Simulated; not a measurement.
# Two states of Ba₂Cu₃HBr₂O₄

```
Ba Cu Br O H
1.0
     0.04167    5.70901   -0.01518
     5.51557    0.04167    0.04540
     2.71896    2.89529   -7.30379
Ba Cu Br O H
2 3 2 4 1
Cartesian
  2.8687 2.9064 -1.9226
  5.5642 5.7164 -5.1503
  5.4025 2.8756 -0.0407
  5.5105 2.8856 -7.1713
  2.7857 8.5556 -7.2257
  2.8226 5.7450 -3.6870
  5.3941 2.8520 -3.5780
  1.3917 1.4175 -0.0488
  4.1232 1.5277 -0.0872
  6.9428 7.2540 -7.2310
  1.4668 4.2437 -0.0574
  3.1315 2.1527 -5.2288
```

Level: PBE, with U_eff = 1.51 eV on Cu d (all-electron-ortho-atomic projectors); 420 eV; 4×4×3 (shifted by 0.5, 0, 0.5 steps) mesh; gaussian occupations (width 0.0258 eV); the program, fixed geometry.

State A: Cu5 down, H12 down (collinear spin). State B: Cu3 up, Cu4 down, Cu5 down, H12 down (collinear spin).

Problem. Compare the two self-consistent states.

Solution. They are level within 1 meV an atom.

| state | free energy (meV/atom) | largest moment in a small sphere (μB) | net moment (μB/cell) | gap on mesh (eV) | pressure (GPa) | largest force (eV/Å) |
| --- | --- | --- | --- | --- | --- | --- |
| A | 0.6 | 0.56 | 1.75 | metal | 0.4 | 2.31 |
| B | 0.0 | 0.57 | 1.87 | metal | 0.4 | 2.31 |

Origin: a cell with a point defect, so it need not be a known compound. Caveats: the k mesh is coarse if the cell is a metal; atoms or cell far from equilibrium.

Time and hardware: of two timed runs behind this (inputs of 12 atoms), the shorter took 86 s of wall time and the longer 93 s, on 2 threads (processor not recorded). The program was a development build.
